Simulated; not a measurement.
## Is this Ca₃Nb structure a true minimum?

Level of theory: DFT PBE, scalar-relativistic, plane waves, PAW. Cutoff 420 eV; k points 6×6×6 on the computed 8-atom cell (Γ-centred); Gaussian smearing, width 0.10 eV; no spin polarisation.

The cell below (8 atoms, Pm-3n (No. 223)) is relaxed within its symmetry. It is a trial structure, and others of Ca₃Nb can lie lower.

```xyz
8
Lattice="6.3353 0.0000 0.0000 0.0000 6.3353 0.0000 0.0000 0.0000 6.3353" Properties=species:S:1:pos:R:3 pbc="T T T"
Ca    0.0000    3.1676    1.5838
Ca    0.0000    3.1676    4.7514
Ca    1.5838    0.0000    3.1676
Ca    4.7514    0.0000    3.1676
Ca    3.1676    4.7514    0.0000
Ca    3.1676    1.5838    0.0000
Nb    0.0000    0.0000    0.0000
Nb    3.1676    3.1676    3.1676
```

For the test it was strained at random by about 1.5 %, the atoms were moved at random (σ = 0.05 Å), and all was relaxed without symmetry on a coarse k mesh with 0.1 eV smearing.

The k mesh leaves about 4 meV/atom of noise in metals.

Question: Does it come back?

Answer: It returns to Pm-3n (No. 223), within 1 meV/atom of the start's energy. So it is a local minimum, stable against the distortions that fit this cell and this draw; softer or longer ones aren't excluded.

Cost: 3 runs of about 3.1 core-minutes in all, on Intel Xeon 6975P-C (Granite Rapids) (shared hosts).